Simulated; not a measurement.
All numbers below come from DFT PBE, scalar-relativistic, plane waves, PAW. Settings: cutoff 420 eV, Γ-centred meshes spaced at most about 0.3 Å⁻¹, and about 0.25 Å⁻¹ or finer for metals (2π included), Gaussian smearing. No spin polarisation.

All energies are static (0 K, no zero-point motion).

Compare these two cells of Rb3Zn2, each relaxed at this level.

A.

```xyz
5
Lattice="4.2440 2.4503 4.1652 -4.2440 2.4503 4.1652 0.0000 -4.9006 4.1652" Properties=species:S:1:pos:R:3 pbc="T T T"
Rb   -2.1220    1.2251    2.0826
Rb    0.0000   -2.4503    2.0826
Rb    2.1220    1.2251    2.0826
Zn    0.0000    0.0000    7.5197
Zn    0.0000    0.0000    4.9760
```

B.

```xyz
5
Lattice="6.2507 0.0000 0.0000 -3.1253 5.4132 0.0000 0.0000 0.0000 7.7364" Properties=species:S:1:pos:R:3 pbc="T T T"
Rb    0.0000    3.6088    5.0978
Rb    3.1253    1.8044    2.6386
Rb    0.0000    0.0000    0.0000
Zn    0.0000    3.6088    1.0667
Zn    3.1253    1.8044    6.6696
```

Task: Which would you expect to be lower, and how large is the difference?

Result: They are level within the accuracy (5 meV/atom apart, with A the lower in these runs). A has space group R-3m (No. 166), 52.0 Å³/atom and no gap on its mesh; B has space group P-3m1 (No. 164), 52.4 Å³/atom and no gap. Counting all near atoms (those within 1.25 times the shortest distance at each site; a plus sign parts nearer from farther groups; a slash parts the counts of unlike sites), A has Rb 2+8, Zn 1 and B has Rb 11/6+6, Zn 11. Even the lower one lies +0.19 eV/atom against the reference forms of the elements (uncorrected), so neither is stable at this level. Both come from invented guesses. The lowest form computed isn't among them: it has space group R-3c (No. 167), 55.1 Å³/atom and lies 40 meV/atom below the best shown.

The k mesh leaves some 4 meV/atom of noise in the energy of each metallic cell. Cells relaxed within their symmetry can be saddle points. Some structure types and database cells were kept out of the candidates from the start, so a known form may be missing.
